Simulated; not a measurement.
Method: DFT PBE, scalar-relativistic, plane waves, PAW. Settings: cutoff 420 eV, Γ-centred meshes spaced at most about 0.3 Å⁻¹, and about 0.25 Å⁻¹ or finer for metals (2π included), Gaussian smearing. No spin polarisation.

These are static total energies at zero pressure.

Compare these two cells of Cs2Ge3, each relaxed at this level.

A.

```
Cs Ge
1.0
     5.68506    0.00000    0.00000
    -2.84253    4.92341    0.00000
     0.00000    0.00000    7.94206
Cs Ge
2 3
Direct
  0.00000 0.00000 0.00000
  0.00000 0.00000 0.50000
  0.66667 0.33333 0.15102
  0.66667 0.33333 0.84898
  0.33333 0.66667 0.00000
```

B.

```
Cs Ge
1.0
    -2.35484    3.61049    5.75644
     2.35484   -3.61049    5.75644
     2.35484    3.61049   -5.75644
Cs Ge
2 3
Direct
  0.67504 0.17504 0.50000
  0.32496 0.82496 0.50000
  0.00000 0.00000 0.00000
  0.82630 0.50000 0.32630
  0.17370 0.50000 0.67370
```

**Question.** Which form is favoured at zero pressure, and by what margin per atom?

**Answer.** B is lower, by 0.37 eV/atom. A has space group P-6m2 (No. 187), 44.5 Å³/atom and no gap on its mesh; B has space group Immm (No. 71), 39.2 Å³/atom and no gap. Counting Ge atoms around Cs (those within 1.25 times the shortest such distance or 1.15 times the sum of covalent radii; a plus sign parts nearer from farther groups; the shortest distance is added where it is long for a bond; a slash parts the counts of unlike sites), A has Cs 9/6+6 from 4.3 Å and B has Cs 10. A and B both hold Ge–Ge pairs. The denser one is the lower, and pressure would at first widen the difference. In A, Cs on its first site has 3 Ge at 3.28 Å, 6 Ge at 3.49 Å and 2 Cs at 3.97 Å; around Cs on its second site lie 2 Cs at 3.97 Å, 6 Ge at 4.30 Å and 6 Ge at 5.15 Å; Ge on a site of symmetry 3m has 1 Ge at 2.40 Å, 3 Ge at 3.49 Å, 3 Cs at 3.49 Å and 3 Cs at 4.30 Å; 1 more site not described. In B, around Cs lie 8 Ge at 3.89–4.13 Å, 1 Cs at 4.03 Å and 2 Ge at 4.42 Å; Ge on a site of symmetry mmm has 4 Ge at 2.67 Å, 4 Cs at 4.13 Å and 4 Cs at 4.42 Å; Ge on a site of symmetry m2m is surrounded by 1 Ge at 2.51 Å, 2 Ge at 2.67 Å and 6 Cs at 3.89–3.95 Å. Both come from invented guesses.

Cells relaxed within their symmetry can be saddle points.
